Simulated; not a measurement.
Relaxed sheet of InSbCl$_{2}$ (a trial structure of the chair type), cell area A = 19.851 Å²:

```
CELL_PARAMETERS angstrom
4.78766 0.00000 0.00000
-2.39383 4.14624 0.00000
0.00000 0.00000 35.37333
ATOMIC_POSITIONS crystal
In 0.33333 0.66667 0.46328
Sb 0.66667 0.33333 0.44190
Cl 0.33333 0.66667 0.52994
Cl 0.66667 0.33333 0.37500
```

Computed with DFT PBE+D3(BJ), scalar-relativistic, plane waves, PAW. Plane waves to 420 eV, a k mesh through Γ of 9×9×1 on the computed 4-atom cell and Gaussian smearing (0.02 eV); no spin polarisation. No periodic images along c.

Under biaxial strain, atoms relaxed, stress positive in compression; ΔE is the free energy at this smearing, of which the stress is the derivative:

| strain (%) | σxx (N/m) | σyy (N/m) | ΔE (meV/cell) | thickness (Å) |
| --- | --- | --- | --- | --- |
| -2 | 0.695 | 0.695 | 17.02 | 5.529 |
| +2 | -0.553 | -0.553 | 13.88 | 5.441 |

Question: Which in-plane elastic constants follow from the stresses?

Answer: With εxx = εyy = ε the tension along x is (C11 + C12)ε. The central difference gives C11 + C12 = (0.695 − (-0.553))/0.04 = 31.2 N/m and C22 + C12 = 31.2 N/m. The layer modulus for a change of area, (C11 + C22 + 2C12)/4, is 15.6 N/m.

Question: Do the energies agree?

Answer: The second difference [ΔE(−ε) + ΔE(+ε)]/(A·ε²) = (17.02 + 13.88) meV/(19.851 Å² × 0.0004) × 16.02 N/m per eV/Å² = 62.3 N/m should equal C11 + C22 + 2C12 = 62.4 N/m; they differ by 0.1 %, so the two routes agree. The stress in compression and in tension differ in size because of the third-order constants.

Question: The unstrained thickness between the outer atoms is 5.481 Å. How does it respond?

Answer: d ln t/dε = (5.441 − 5.529)/(5.481 × 0.04) = -0.40: the sheet thins as it is stretched, as its bonds turn towards the plane.

Wall times with 4 atoms in the input, where recorded: PBE+D3(BJ) cell relaxation, 88 s; PBE+D3(BJ) relaxation (5 runs), 2.4 to 3.7 min each. They ran on one thread (processor not recorded). The times give a sense of scale, and aren't a controlled comparison. The program was a development build.
